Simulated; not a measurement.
## Is this Cd₄TeSe₃ stable against decomposition?

Level of theory: DFT PBE, scalar-relativistic, plane waves, PAW. All cells share a 420 eV cutoff and Γ-centred k meshes spaced at most about 0.3 Å⁻¹ (2π included). No spin polarisation.

Formation energies are uncorrected and refer to the elements' standard structures at the same level.

These are static total energies at zero pressure. Spin–orbit coupling, which can matter for Te, is left out. The reference forms of Se and Te are held partly by dispersion forces, which this level lacks.

The competitors are the elements and 10 reference phases of this chemical system (from databases or known types, among them Cd2TeSe, Cd4Te3Se, Cd4TeSe3, CdSe, CdSe2, CdTe, CdTe2, Te3Se), relaxed at the same level; other known phases may be missing.

The candidate was reached from: Te and Se ordered on zinc blende sites.

```xyz
8
Lattice="6.3023 0.0000 0.0000 0.0000 6.3023 0.0000 0.0000 0.0000 6.3023" Properties=species:S:1:pos:R:3 pbc="T T T"
Cd    4.7797    4.7797    4.7797
Cd    4.7797    1.5226    1.5226
Cd    1.5226    4.7797    1.5226
Cd    1.5226    1.5226    4.7797
Te    3.1512    3.1512    3.1512
Se    0.0000    0.0000    3.1512
Se    0.0000    3.1512    0.0000
Se    3.1512    0.0000    0.0000
```

The lowest competing mixture at this composition:

```csv
phase,space group,source,share of atoms,ΔE_f (eV/atom)
CdSe,F-43m (No. 216),Materials Project,0.7500,-0.633
CdTe,F-43m (No. 216),COD,0.2500,-0.464
```

Problem. What are the hull's energy here, the candidate's formation energy and its margin?

Solution. The hull lies at -0.591 eV/atom, the weighted sum of the last column. The candidate has -0.580 eV/atom, which is 11 meV/atom above it. The candidate matches no cell in the subsets of the Crystallography Open Database and the Materials Project at hand. Such a margin is small enough for a metastable phase. Checks: no imaginary mode at Γ (other wave vectors untested).
